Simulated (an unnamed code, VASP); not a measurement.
**Zn2Cu: VASP beside the unnamed code**

```xyz
3
Lattice="-1.4925 1.4925 4.5664 1.4925 -1.4925 4.5664 1.4925 1.4925 -4.5664" Properties=species:S:1:pos:R:3 pbc="T T T"
Zn    0.0000    0.0000    6.0259
Zn    0.0000    0.0000    3.1068
Cu    0.0000    0.0000    0.0000
```

Alike in both runs: functional PBE; k mesh 8 × 8 × 8; occupations gaussian, width 0.1 eV; no spin polarisation.

The unnamed code relaxed the structure, and its values are those at the end. VASP's run is a single point on that final structure, the one shown.

|  | VASP | unnamed code |
| --- | --- | --- |
| version | VASP 6.6.1 | unnamed code |
| potentials or method | VASP PAW PBE potentials, release 64 (Zn, Cu) | scalar-relativistic, plane waves, PAW |
| plane-wave cutoff (eV) | 520 | 420 |
| valence electrons in the cell | 35 | 43 |

The unnamed code gave:

* gap on the k mesh at the Fermi level (eV): none
* pressure (GPa): -0.1
* rms of the force components (eV/Å): 0.008

Question: What did VASP give for the same quantities?

Answer: gap on the k mesh at the Fermi level (eV): none; pressure (GPa): 0.3; rms of the force components (eV/Å): 0.012.

A gap of «none» marks a metal or a gap that the smearing closes. The two sets of potentials don't hold the same shells in valence.

Caveats: the k mesh is coarse (spacing up to 0.37 Å⁻¹), so the values aren't converged.

Run times:

- unnamed code: 115 s of wall time on 1 thread of an Intel Xeon at 2.5 GHz (Skylake/Cascade Lake), started by `dft run input.yaml --threads 1 --pin off --max-ram 2560MiB --backend cpu --events-out ev --progress --plain --runs-dir out`.

Each time is that of a single run on a host shared with other jobs, which can slow it. The unnamed code's time covers its whole relaxation, of 11 steps. The unnamed code was a development build. These times show the scale of the cost.
